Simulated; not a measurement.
# Bi started on a B site next to Bi started on a B site in zincblende BP, 64 atoms, charge 0

The calculation used DFT, PBEsol, PAW, plane waves.

Input:

```yaml
crystal:
  lattice:
    - [9.040378, 0.000000, 0.000000]
    - [0.000000, 9.040378, 0.000000]
    - [0.000000, 0.000000, 9.040378]
  atoms:
    - { symbol: B, position: [0.001534, 0.001030, 0.000896] }
    - { symbol: B, position: [0.000608, 0.003260, 0.500080] }
    - { symbol: B, position: [0.002176, 0.494951, 0.999709] }
    - { symbol: B, position: [0.998661, 0.501944, 0.500823] }
    - { symbol: B, position: [0.495695, 0.004682, 0.999562] }
    - { symbol: B, position: [0.500831, 0.999951, 0.501532] }
    - { symbol: B, position: [0.502014, 0.503314, 0.998701] }
    - { symbol: B, position: [0.251637, 0.250639, 0.998107] }
    - { symbol: B, position: [0.249604, 0.744461, 0.003061] }
    - { symbol: B, position: [0.249768, 0.750626, 0.501939] }
    - { symbol: B, position: [0.755175, 0.250406, 0.002032] }
    - { symbol: B, position: [0.751074, 0.250615, 0.499354] }
    - { symbol: B, position: [0.752509, 0.748834, 0.997919] }
    - { symbol: B, position: [0.748236, 0.752532, 0.502883] }
    - { symbol: B, position: [0.248863, 0.001765, 0.249701] }
    - { symbol: B, position: [0.248572, 0.998278, 0.752405] }
    - { symbol: B, position: [0.250453, 0.503125, 0.250210] }
    - { symbol: B, position: [0.247417, 0.501229, 0.751223] }
    - { symbol: B, position: [0.751681, 0.000108, 0.252444] }
    - { symbol: B, position: [0.747990, 0.998248, 0.749236] }
    - { symbol: B, position: [0.750251, 0.500314, 0.251811] }
    - { symbol: B, position: [0.747322, 0.497046, 0.750198] }
    - { symbol: B, position: [0.000347, 0.253748, 0.251403] }
    - { symbol: B, position: [0.999696, 0.252386, 0.749627] }
    - { symbol: B, position: [0.996116, 0.747998, 0.251272] }
    - { symbol: B, position: [0.001224, 0.749256, 0.752351] }
    - { symbol: B, position: [0.496537, 0.250876, 0.246870] }
    - { symbol: B, position: [0.502202, 0.251212, 0.750521] }
    - { symbol: B, position: [0.500908, 0.750250, 0.251236] }
    - { symbol: B, position: [0.498561, 0.749901, 0.750079] }
    - { symbol: Bi, position: [0.496936, 0.500279, 0.499652] }
    - { symbol: Bi, position: [0.250335, 0.251457, 0.500378] }
    - { symbol: P, position: [0.124898, 0.127893, 0.123125] }
    - { symbol: P, position: [0.129777, 0.125252, 0.626059] }
    - { symbol: P, position: [0.120585, 0.622956, 0.124214] }
    - { symbol: P, position: [0.128445, 0.619952, 0.625197] }
    - { symbol: P, position: [0.622842, 0.125652, 0.128904] }
    - { symbol: P, position: [0.626839, 0.124224, 0.624111] }
    - { symbol: P, position: [0.626503, 0.623357, 0.126760] }
    - { symbol: P, position: [0.622789, 0.623184, 0.628318] }
    - { symbol: P, position: [0.376056, 0.375222, 0.125746] }
    - { symbol: P, position: [0.372611, 0.377067, 0.623837] }
    - { symbol: P, position: [0.377590, 0.872561, 0.123653] }
    - { symbol: P, position: [0.376886, 0.872810, 0.623724] }
    - { symbol: P, position: [0.878240, 0.372017, 0.125912] }
    - { symbol: P, position: [0.881961, 0.378048, 0.622552] }
    - { symbol: P, position: [0.873704, 0.876553, 0.123720] }
    - { symbol: P, position: [0.870835, 0.881147, 0.625798] }
    - { symbol: P, position: [0.374223, 0.122132, 0.371825] }
    - { symbol: P, position: [0.378105, 0.125552, 0.872786] }
    - { symbol: P, position: [0.371502, 0.619450, 0.375645] }
    - { symbol: P, position: [0.378007, 0.621238, 0.875220] }
    - { symbol: P, position: [0.872777, 0.122509, 0.373925] }
    - { symbol: P, position: [0.869206, 0.126611, 0.873551] }
    - { symbol: P, position: [0.874429, 0.623921, 0.378129] }
    - { symbol: P, position: [0.874174, 0.620962, 0.877555] }
    - { symbol: P, position: [0.125644, 0.375474, 0.376493] }
    - { symbol: P, position: [0.127091, 0.377745, 0.876437] }
    - { symbol: P, position: [0.122674, 0.877543, 0.375840] }
    - { symbol: P, position: [0.124761, 0.875359, 0.876591] }
    - { symbol: P, position: [0.621977, 0.378582, 0.378038] }
    - { symbol: P, position: [0.624576, 0.380102, 0.874928] }
    - { symbol: P, position: [0.627932, 0.876503, 0.371983] }
    - { symbol: P, position: [0.623055, 0.873823, 0.871646] }
  symmetry: { detect: false }
kpoints:
  mp_grid: { grid: [1, 1, 1], shift: [0.25, 0.25, 0.25] }
hamiltonian:
  xc: pbesol
scf:
  occupations: { method: fermi_dirac, width: 0.01 }
relax:
  f_tol: 0.03
  max_steps: 80
  escape_saddle: false
  adjacent_minimum: "off"
output:
  forces: true
  eigenvalues: true
  populations: true
```

Launch command:

```sh
dft run in.yaml --threads 8 --pin off --max-ram 13300MiB --runs-dir r --events-out ev --progress --plain
```

The program printed, less machine lines and repeats, with […] for rows cut from tables:

```
Pseudopotentials: kind: paw
Functional definition: PBEsol
  exchange = pbesol_x
  correlation = pbesol_c
Crystal: 64 atoms, lattice volume = 738.856 Å³
Basis set: ecut = 420 eV, 14411 PW (Γ), exchange–correlation on 128×128×128 points (8 copies of the dense FFT grid, shifted against one another)
Bands: 204, of which v1, the nominal top of the filled ones, is band 140 counted from 1 (139 counted from 0)
Symmetry: 1 space group operations
k-points: 1
Non-local potential: B, projectors of the file, l = 0: 2, l = 1: 2, l = 2: 1
Non-local potential: Bi, projectors of the file, l = 0: 2, l = 1: 2, l = 2: 2, l = 3: 2
Non-local potential: P, projectors of the file, l = 0: 2, l = 1: 2, l = 2: 2
PAW form: soft (Blöchl's): semilocal exchange-correlation on the pseudo side does not see the compensation charge
PAW frozen core: B, regenerated for the run's functional, and the local potential with it (the file was generated under x = pbe(κ = 0.804, μ = 0.2195149727645171), c = pbe(β = 0.06672455060314922))
PAW frozen core: Bi, regenerated for the run's functional, and the local potential with it (the file was generated under x = pbe(κ = 0.804, μ = 0.2195149727645171), c = pbe(β = 0.06672455060314922))
PAW frozen core: P, regenerated for the run's functional, and the local potential with it (the file was generated under x = pbe(κ = 0.804, μ = 0.2195149727645171), c = pbe(β = 0.06672455060314922))
[…]
Initial density: superposition of atomic densities (neutral atoms: chi_scale 0, normalization atom), corrected by the library's trained network
Initial wavefunctions: pseudopotential atomic-orbital guess
Functional: x = pbesol(κ = 0.804, μ = 0.12345679012345678), c = pbesol(β = 0.046)
SCF iter   1: F=—  HF=-52726.682789 eV  |F-HF|=—  |Δ(HF+E_count)|=         —  Δρ=7.51e-3  dr2=7.25e-1  ethr=1.77e-3  ⟨swp⟩=12.0  Hψ=1312  notcnv=0  defer=22
[…]
SCF iter   2: F=—  HF=-52726.555364 eV  |F-HF|=—  |Δ(HF+E_count)|=   1.27e-1  Δρ=3.70e-3  dr2=1.35e-1  ethr=2.59e-4  ⟨swp⟩=3.0  Hψ=342  notcnv=0  defer=59
[…]
SCF 1 converged in 7 iterations: F = -52726.526940 eV  dr2 = 7.21e-6
[…]
relax step   1: F+E_penalty+E_count = -52726.52694005 eV  Δ(F+E_penalty+E_count) = +0.000e0 eV  max|allowed force component| = 2.399e1 eV/Å  Δτ_max = 0.0000 Å  (7 SCF iters, dr2 threshold 2.25e-5 eV, accepted)
Initial density: handed on by an earlier stage of this run
Initial wavefunctions: those handed on with the density
[…]
[…]
SCF 2 converged in 6 iterations: F = -52746.059328 eV  dr2 = 1.27e-5
[…]
relax step   2: F+E_penalty+E_count = -52746.05932820 eV  Δ(F+E_penalty+E_count) = -1.953e1 eV  max|allowed force component| = 1.421e1 eV/Å  Δτ_max = 0.1950 Å  (6 SCF iters, dr2 threshold 1.00e-4 eV, accepted)
[…]
relax step   3: F+E_penalty+E_count = -52755.43857434 eV  Δ(F+E_penalty+E_count) = -9.379e0 eV  max|allowed force component| = 6.351e0 eV/Å  Δτ_max = 0.2000 Å  (5 SCF iters, dr2 threshold 1.00e-4 eV, accepted)
[…]
relax step   4: F+E_penalty+E_count = -52758.70402952 eV  Δ(F+E_penalty+E_count) = -3.265e0 eV  max|allowed force component| = 1.120e0 eV/Å  Δτ_max = 0.1956 Å  (5 SCF iters, dr2 threshold 1.00e-4 eV, accepted)
preconditioner: auto → Resta (q_TF=auto, 2.321 Å⁻¹)  ε∞=5.2  [insulator: Δε(μ)=0.793 eV  Ē_g=10.724 eV  σ=0.010 eV  W_gap=1.00  n_scr=170 (ndim 8)  ℏωp=22.0 eV  f_vac=0.000  D(μ)=0.00/eV (n_scr^D=0)  ε∞_Penn≈5.2]
relax step   5: F+E_penalty+E_count = -52759.00891478 eV  Δ(F+E_penalty+E_count) = -3.049e-1 eV  max|allowed force component| = 6.036e-1 eV/Å  Δτ_max = 0.2000 Å  (4 SCF iters, dr2 threshold 7.85e-5 eV, accepted)
preconditioner: auto → Resta (q_TF=auto, 2.321 Å⁻¹)  ε∞=5.2  [insulator: Δε(μ)=0.837 eV  Ē_g=10.721 eV  σ=0.010 eV  W_gap=1.00  n_scr=170 (ndim 8)  ℏωp=22.0 eV  f_vac=0.000  D(μ)=0.00/eV (n_scr^D=0)  ε∞_Penn≈5.2]
relax step   6: F+E_penalty+E_count = -52759.05669960 eV  Δ(F+E_penalty+E_count) = -4.778e-2 eV  max|allowed force component| = 1.139e-1 eV/Å  Δτ_max = 0.0502 Å  (4 SCF iters, dr2 threshold 2.28e-5 eV, accepted)
preconditioner: auto → Resta (q_TF=auto, 2.321 Å⁻¹)  ε∞=5.2  [insulator: Δε(μ)=0.799 eV  Ē_g=10.716 eV  σ=0.010 eV  W_gap=1.00  n_scr=170 (ndim 8)  ℏωp=22.0 eV  f_vac=0.000  D(μ)=0.00/eV (n_scr^D=0)  ε∞_Penn≈5.2]
[…]
SCF 7 converged in 6 iterations: F = -52759.048621 eV  dr2 = 9.68e-8
  greatest PAW one-centre occupation: 0.988 electrons in one spin orbital (limit 2), on the Bi atom at site 31 (counted from 0), in its partial waves of l = 2
relax step   7: F+E_penalty+E_count = -52759.04862074 eV  Δ(F+E_penalty+E_count) = +8.079e-3 eV  max|allowed force component| = 2.209e-1 eV/Å  Δτ_max = 0.0840 Å  (6 SCF iters, rejected (line search))
[…]
preconditioner: auto → Resta (q_TF=auto, 2.321 Å⁻¹)  ε∞=5.2  [insulator: Δε(μ)=0.826 eV  Ē_g=10.720 eV  σ=0.010 eV  W_gap=1.00  n_scr=170 (ndim 8)  ℏωp=22.0 eV  f_vac=0.000  D(μ)=0.00/eV (n_scr^D=0)  ε∞_Penn≈5.2]
[…]
SCF 8 converged in 6 iterations: F = -52759.062938 eV  dr2 = 5.77e-8
relax step   8: F+E_penalty+E_count = -52759.06293807 eV  Δ(F+E_penalty+E_count) = -6.238e-3 eV  max|allowed force component| = 3.380e-2 eV/Å  Δτ_max = 0.0204 Å  (6 SCF iters, accepted)
[…]
preconditioner: auto → Resta (q_TF=auto, 2.321 Å⁻¹)  ε∞=5.2  [insulator: Δε(μ)=0.819 eV  Ē_g=10.715 eV  σ=0.010 eV  W_gap=1.00  n_scr=170 (ndim 8)  ℏωp=22.0 eV  f_vac=0.000  D(μ)=0.00/eV (n_scr^D=0)  ε∞_Penn≈5.2]
[…]
SCF iter   4: F=—  HF=-52759.063308 eV  |F-HF|=—  |Δ(HF+E_count)|=   1.54e-7  Δρ=3.56e-6  dr2=1.09e-7  ethr=6.76e-10  ⟨swp⟩=2.0  Hψ=273  notcnv=0  defer=59
SCF iter   5: F=-52759.063308 eV  HF=-52759.063308 eV  |F-HF|=8.32e-9  |Δ(HF+E_count)|=  5.46e-10  Δρ=9.72e-7  dr2=1.41e-8  ethr=3.57e-11  ⟨swp⟩=11.0  Hψ=1076  notcnv=0
SCF 9 converged in 5 iterations: F = -52759.063308 eV  dr2 = 1.41e-8
relax step   9: F+E_penalty+E_count = -52759.06330796 eV  Δ(F+E_penalty+E_count) = -3.699e-4 eV  max|allowed force component| = 1.502e-2 eV/Å  Δτ_max = 0.0089 Å  (5 SCF iters, accepted)
SCF converged after 5 iterations
Free energy (F): -52759.063308 eV
Harris-Foulkes:  -52759.063308 eV  (|F-HF|=8.32e-9)
Internal energy: -52759.063308 eV  (E = F + TS)
E sigma→0 (E₀):  -52759.063308 eV
Fermi energy:    11.417831 eV
--- Per-component energies (eV) ---
  E_band       = 725.810422
  E_kinetic    = 4489.454355
  E_local      = -5427.450186  (includes V_loc(G=0)·N_el)
  E_nonlocal   = 2562.314408
  E_hartree    = 1735.912451
  E_xc         = -3285.107752
  E_vxc        = -3468.174543  (∫ρ·V_xc dr)
  E_paw        = -41019.683028  (= ΣΔE_a)
  E_vpaw       = -902.157231  (= ΣTr[D̂ρ^β])
  E_aug_tail   = -0.000913  (compensation charges beyond the density's cutoff)
  E_ewald      = -11816.598550
  E_core_change = 2.095907  (= ΣΔE_core)
  E_smearing   = -0.000000  (= −TS)
  E_closure    = 0.000000  (closes the sum)
  Σ components = -52759.063308   (vs F -52759.063308, Δ=0.00e0)
--- Forces (eV/Å), atoms counted from 1 ---
  atom   1  B      0.00082020    -0.00003614     0.00005240
  atom   2  B      0.00229787     0.00336977    -0.00004569
  atom   3  B     -0.00207282    -0.00312814    -0.00128371
  atom   4  B     -0.00074703    -0.00016073     0.00315867
  atom   5  B     -0.00374757    -0.00089688    -0.00119395
  atom   6  B     -0.00068858    -0.00018936     0.00391022
  atom   7  B     -0.00072526    -0.00085558    -0.00122136
  atom   8  B      0.00070519     0.00125297    -0.00151946
  atom   9  B      0.00175535     0.00247444     0.00242775
  atom  10  B     -0.00023566    -0.00002383     0.00112949
  atom  11  B      0.00477507     0.00144002     0.00232945
  atom  12  B     -0.00016405    -0.00150278    -0.00196909
  atom  13  B     -0.00065613    -0.00080073    -0.00089129
  atom  14  B     -0.00192274    -0.00165595     0.00300926
  atom  15  B     -0.00625883     0.00504443     0.00445303
  atom  16  B     -0.00033080    -0.00207078     0.00278215
  atom  17  B      0.00416128    -0.00553249     0.00028878
  atom  18  B     -0.00368618     0.00323806    -0.00332120
  atom  19  B     -0.00164239     0.00174835     0.00022040
  atom  20  B      0.00007586    -0.00203098    -0.00027042
  atom  21  B      0.00067044    -0.00192830     0.00020107
  atom  22  B     -0.00178280    -0.00031140     0.00145680
  atom  23  B      0.00561920    -0.00435739     0.00423158
  atom  24  B     -0.00239452     0.00165199     0.00207452
  atom  25  B      0.00172158    -0.00198982     0.00065510
  atom  26  B     -0.00090381     0.00048264     0.00042413
  atom  27  B     -0.00529061     0.00371589    -0.00122287
  atom  28  B      0.00425564    -0.00349899    -0.00351757
  atom  29  B     -0.00018011     0.00143190    -0.00073234
  atom  30  B      0.00016073    -0.00013123     0.00181939
  atom  31  Bi    -0.00046653    -0.00065954    -0.00212803
  atom  32  Bi    -0.00227042    -0.00208637     0.00619357
  atom  33  P      0.00198298     0.00039116     0.00152133
  atom  34  P      0.00224985     0.00123800    -0.01501791
  atom  35  P     -0.00036598     0.00176768     0.00061963
  atom  36  P      0.00174734    -0.00161525     0.00013873
  atom  37  P      0.00078627    -0.00052700     0.00167638
  atom  38  P     -0.00235355     0.00167867     0.00049235
  atom  39  P      0.00088610     0.00122208     0.00070932
  atom  40  P      0.00028262    -0.00116177    -0.00674596
  atom  41  P      0.00088740     0.00078802     0.00166365
  atom  42  P     -0.00632514    -0.00620793     0.01102988
  atom  43  P      0.00269450    -0.00313365    -0.00116586
  atom  44  P      0.00053088     0.00065945     0.00022275
  atom  45  P     -0.00369663     0.00179946    -0.00085570
  atom  46  P      0.00201889     0.00052820     0.00114181
  atom  47  P     -0.00133578    -0.00116171    -0.00062838
  atom  48  P     -0.00095574    -0.00056882     0.00163988
  atom  49  P      0.00435668    -0.00891506    -0.00689484
  atom  50  P      0.00052287    -0.00048147     0.00010148
  atom  51  P      0.00051189     0.00350931    -0.00140218
  atom  52  P      0.00232340     0.00030220     0.00048659
  atom  53  P      0.00186849     0.00072450    -0.00158047
  atom  54  P     -0.00046370     0.00237974     0.00080267
  atom  55  P      0.00106814     0.00051403    -0.00280103
  atom  56  P     -0.00003116     0.00207181     0.00114973
  atom  57  P     -0.00820221     0.00210935    -0.00636097
  atom  58  P      0.00131974     0.00116493    -0.00061323
  atom  59  P      0.00100422     0.00192531    -0.00142319
  atom  60  P      0.00201768     0.00106363     0.00055258
  atom  61  P      0.00273669     0.00462628     0.00309233
  atom  62  P     -0.00041557     0.00300971    -0.00024203
  atom  63  P      0.00015940    -0.00059982    -0.00276035
  atom  64  P      0.00133176    -0.00111072    -0.00003597
  max |Σ_I F_I| component: 1.38e-5 eV/Å
--- Band table (eV) ---
  k-point 0: bands = ["-12.4720", "-12.4395", "-12.3968", "-12.3870", "-12.3588", "-12.3513", "-12.3222", "-12.3194", "-12.2581", "-12.2351", "-5.3914", "-4.6291", "-4.6270", "-4.5746", "-3.8660", "-3.8095", "-3.7726", "-3.2753", "-3.1861", "-3.1286", "-2.9885", "-2.5120", "-2.4640", "-2.4357", "-2.4127", "-2.3134", "-2.2331", "-1.9898", "-1.9448", "-1.8396", "-1.4297", "-1.4198", "-1.3195", "-1.1 …
--- Relaxed structure (9 steps of the walk, 8 accepted, 0 SCFs on fresh bases) ---
  F+E_penalty+E_count = -52759.06330796 eV   max|allowed force component| = 1.502e-2 eV/Å
  atoms:
    - { symbol: B, position: [0.0021601120904900465, 0.0023951708608370248, 0.0024278683761784488] }
    - { symbol: B, position: [-0.007258231712655059, -0.007070147026205375, 0.5024690289195918] }
    - { symbol: B, position: [-0.004078696197353773, 0.5019160826314543, 0.9994217595923125] }
    - { symbol: B, position: [0.9941422995566209, 0.511287146008779, 0.5031116516238919] }
    - { symbol: B, position: [0.5016912817803773, -0.0038887323903470236, 0.9994342219460312] }
    - { symbol: B, position: [0.511054237297867, 0.9943828549270674, 0.5031107905792251] }
    - { symbol: B, position: [0.5017047806342101, 0.5019383424117217, 1.0012916716659823] }
    - { symbol: B, position: [0.25191798780968266, 0.2521441276394932, 1.003104924259789] }
    - { symbol: B, position: [0.24972646695651562, 0.7511669680918537, -0.0015392863166260001] }
    - { symbol: B, position: [0.24393229787703752, 0.7606425390255492, 0.5031424582196522] }
    - { symbol: B, position: [0.7509083143272506, 0.2499637877034447, -0.0015381384431397576] }
    - { symbol: B, position: [0.7604293677497668, 0.24415734206143755, 0.5031645968827851] }
    - { symbol: B, position: [0.7511443427692197, 0.7513733231929349, 1.0012341603503019] }
    - { symbol: B, position: [0.7497771508245952, 0.7500304333012142, 0.5005192512632518] }
    - { symbol: B, position: [0.25167064799782746, -0.004939370500120039, 0.2451249540607423] }
    - { symbol: B, position: [0.2526576386394275, 0.995529299171816, 0.7589000181537822] }
    - { symbol: B, position: [0.2443579071710693, 0.5122749165935438, 0.23368652092719075] }
    - { symbol: B, position: [0.24049527731732934, 0.5082003761413145, 0.7669032135391357] }
    - { symbol: B, position: [0.7524130032599086, -0.00010372216183480216, 0.2505123894377748] }
    - { symbol: B, position: [0.7511595689652397, 0.9993938348526074, 0.7522521465539462] }
    - { symbol: B, position: [0.7581692845096728, 0.5022481677722662, 0.24387083032248907] }
    - { symbol: B, position: [0.7529108333359691, 0.499616075631203, 0.7539931606978519] }
    - { symbol: B, position: [-0.0051879923697734495, 0.25188310864774455, 0.2451182711748768] }
    - { symbol: B, position: [0.9952990580625228, 0.25286328775942285, 0.7589059169121534] }
    - { symbol: B, position: [0.9996660458349675, 0.7526368041261605, 0.2505053753633444] }
    - { symbol: B, position: [-0.0008481974268473249, 0.7513821264710545, 0.7522500245581407] }
    - { symbol: B, position: [0.5120170029767307, 0.2445491752887524, 0.23368953811643037] }
    - { symbol: B, position: [0.5079522590829659, 0.24072383853504492, 0.7669137545059875] }
    - { symbol: B, position: [0.5019868897094156, 0.7583865978537597, 0.24391181182948693] }
    - { symbol: B, position: [0.49937699742185554, 0.7531229636813705, 0.7539878476558751] }
    - { symbol: Bi, position: [0.48219114608049934, 0.482201003013395, 0.48518087229231094] }
    - { symbol: Bi, position: [0.23228635812449103, 0.2326691156158028, 0.4766460727046208] }
    - { symbol: P, position: [0.1283239864621625, 0.128560948165094, 0.12895174578293114] }
    - { symbol: P, position: [0.09248380977530414, 0.09269985129363605, 0.6617056702668681] }
    - { symbol: P, position: [0.12017998361426409, 0.6314890669356158, 0.11610594518498217] }
    - { symbol: P, position: [0.1258201466240559, 0.6290602806764772, 0.6278986009571925] }
    - { symbol: P, position: [0.63125039116797, 0.12038776569828157, 0.11610141215787625] }
    - { symbol: P, position: [0.628828198565693, 0.12605852753640417, 0.6279050031430427] }
    - { symbol: P, position: [0.6267389707520304, 0.6269857881394172, 0.12706874974350624] }
    - { symbol: P, position: [0.6405971292095406, 0.6408336770360976, 0.6423916075351791] }
    - { symbol: P, position: [0.3780533661620839, 0.3782793033084, 0.12740092664640074] }
    - { symbol: P, position: [0.35472014109938393, 0.3549595469964538, 0.6900164740788269] }
    - { symbol: P, position: [0.37673172772507457, 0.8744682647540349, 0.11889630888457929] }
    - { symbol: P, position: [0.37706551810702305, 0.8779565737864219, 0.6268701622710174] }
    - { symbol: P, position: [0.8742511578452541, 0.37697389324791325, 0.11886510375104355] }
    - { symbol: P, position: [0.8777283908086678, 0.3772922464903736, 0.6268716021420956] }
    - { symbol: P, position: [0.8771420594993959, 0.8773694233718069, 0.1267311694302661] }
    - { symbol: P, position: [0.8716994341113128, 0.8719239336903586, 0.6265229984833561] }
    - { symbol: P, position: [0.41958617418694255, 0.09048278719145023, 0.34083742655312943] }
    - { symbol: P, position: [0.3778136758363786, 0.12150163464775487, 0.8835729611426812] }
    - { symbol: P, position: [0.34156764158819997, 0.6659414704582808, 0.34341836766442624] }
    - { symbol: P, position: [0.3756615599584193, 0.6284940843656818, 0.8798709589867716] }
    - { symbol: P, position: [0.8804773994851224, 0.12259705169042318, 0.37780975239136144] }
    - { symbol: P, position: [0.8742707164713713, 0.12691993166689822, 0.8790327392685157] }
    - { symbol: P, position: [0.8724344815966193, 0.6303571542112056, 0.3770502394936383] }
    - { symbol: P, position: [0.8759270448665172, 0.625914916553779, 0.8773200573105868] }
    - { symbol: P, position: [0.09013270100758439, 0.41994552568695453, 0.34069477848929935] }
    - { symbol: P, position: [0.12127789740010123, 0.3780355067825744, 0.8835571516211894] }
    - { symbol: P, position: [0.12238713290594452, 0.8806838436300866, 0.37778742729425957] }
    - { symbol: P, position: [0.1266888544101998, 0.8745045459458521, 0.8790217236046315] }
    - { symbol: P, position: [0.6658891879133068, 0.34163203420453875, 0.343223915023219] }
    - { symbol: P, position: [0.6282587766883242, 0.37590030572649935, 0.8798661742778969] }
    - { symbol: P, position: [0.6301183913137195, 0.8726882778078451, 0.37704815885344867] }
    - { symbol: P, position: [0.6256955123851377, 0.8761470013708509, 0.877314009840414] }
--- Löwdin populations: 64 sites ---
  site symbol       q [e]
     0      B      3.6992
     1      B      3.7768
[…]
    62      P      4.2032
    63      P      4.2150
  spilling = 0.009132 (of n_electrons = 280.000000)
```

Total energies depend on the potentials used, so only differences within one code and one set of settings carry meaning.

One k point and one spin start were run, so the state needn't be the lowest, and an added charge can sit in a band of the host.

Time: 50 s of wall time on 8 threads of a Neoverse-V1 processor, on a host shared with other runs; peak host memory 1.2 GiB.
